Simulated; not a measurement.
Input and command of a calculation (plane waves; scalar-relativistic PAW potentials unless the input names others):

```yaml
crystal:
  lattice:
    - [15.6, 0.0, 0.0]
    - [0.0, 12.7, 0.0]
    - [0.0, 0.0, 5.7680977333]
  atoms:
    - { symbol: Mo, position: [0.6828555849, 0.5, 0.3333333333], spin: 2.0 }
    - { symbol: Mo, position: [0.5, 0.5, 0.3333333333] }
    - { symbol: Mo, position: [0.5908938366, 0.5, 0.8333333333] }
    - { symbol: Mo, position: [0.3171444151, 0.5, 0.3333333333] }
    - { symbol: Mo, position: [0.4091061634, 0.5, 0.8333333333] }
    - { symbol: Se, position: [0.6047779969, 0.6407522898, 0.150816891] }
    - { symbol: Se, position: [0.7444033361, 0.585566753, 0.649219035] }
    - { symbol: Se, position: [0.3952220031, 0.6407522898, 0.150816891] }
    - { symbol: Se, position: [0.5, 0.6397093415, 0.6603373992] }
    - { symbol: Se, position: [0.2555966639, 0.585566753, 0.649219035] }
    - { symbol: Se, position: [0.7444033361, 0.414433247, 0.0174476317] }
    - { symbol: Se, position: [0.5, 0.3602906585, 0.0063292674] }
    - { symbol: Se, position: [0.6047779969, 0.3592477102, 0.5158497757] }
    - { symbol: Se, position: [0.2555966639, 0.414433247, 0.0174476317] }
    - { symbol: Se, position: [0.3952220031, 0.3592477102, 0.5158497757] }
basis:
  ecutwfc: 420
kpoints:
  mp_grid: { grid: [1, 1, 10] }
hamiltonian:
  xc: pbe
scf:
  occupations: { method: gaussian, width: 0.05 }
  max_iter: 80
output:
  forces: true
  eigenvalues: true
  stress: true
```

```bash
dft run input.yaml --threads 4 --pin off --max-ram 11264MiB --backend cpu --events-out ev --progress --plain --runs-dir out
```

Will this input run?

The program refuses it, because of a moment without spin polarisation (crystal.atoms[0].spin: not typed → 2.0). Without that key it is accepted.

Abridged log:
```
Error: inconsistent input (magnetization.spin_polarized): false but per-atom `spin:`, `per_species`, `initial_magnetization`, `magnetic_field`, or `spin_locking` is set
```